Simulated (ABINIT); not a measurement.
The system is TePt.

```
Pt Te
1.0
     3.95488    0.00000    0.00000
    -1.97744    3.42502    0.00000
     0.00000    0.00000    3.85976
Pt Te
1 1
Direct
  0.00000 0.00000 0.00000
  0.66667 0.33333 0.50000
```

Measurements of this composition are mostly on another form, of space group No. 166.

```yaml
Program: ABINIT 10.8.3 (patched build)
Task: single point
Functional: PBE
Potentials_or_basis: JTH PAW PBE v2.0
Cutoff: 435 eV
k_mesh: 8 × 8 × 7
Occupations: fermi-dirac, width 0.05 eV
Spin: no spin polarisation
```

On this cell: pressure -11.1 GPa; largest force under 0.003 eV/Å; band gap on the k mesh none (metal or under the smearing width).

The same run follows on a disturbed copy (atoms moved at random, drawn with an rms of 0.05 Å):

```
Pt Te
1.0
     3.95488    0.00000    0.00000
    -1.97744    3.42502    0.00000
     0.00000    0.00000    3.85976
Pt Te
1 1
Direct
  0.00851 0.00330 0.98629
  0.65133 0.32939 0.50546
```

**Question.** What does the disturbed cell give?

**Answer.** The energy (extrapolated to zero smearing) moves by -4.1 meV/atom; pressure -10.9 GPa; largest force 0.135 eV/Å; band gap on the k mesh none (metal or under the smearing width).

Forces on the atoms (eV/Å):
```
Pt   0.087  0.022 -0.100
Te  -0.087 -0.022  0.100
```

Stress tensor (GPa, compression positive):
```
 -9.37  -0.57  -0.22
 -0.57  -9.14  -0.09
 -0.22  -0.09 -14.08
```

The energy falls, though the first cell shows no forces: that form is unstable against this distortion, unless noise or another electronic state is at work.

Cost: of two timed runs behind this (PBE single point; inputs of 2 atoms), the shorter took 21 s of wall time and the longer 1.8 min, on one thread of Arm Neoverse V1. Launch command: `abinit run.abi > log 2>&1`. The hosts were shared, so the times are rough.
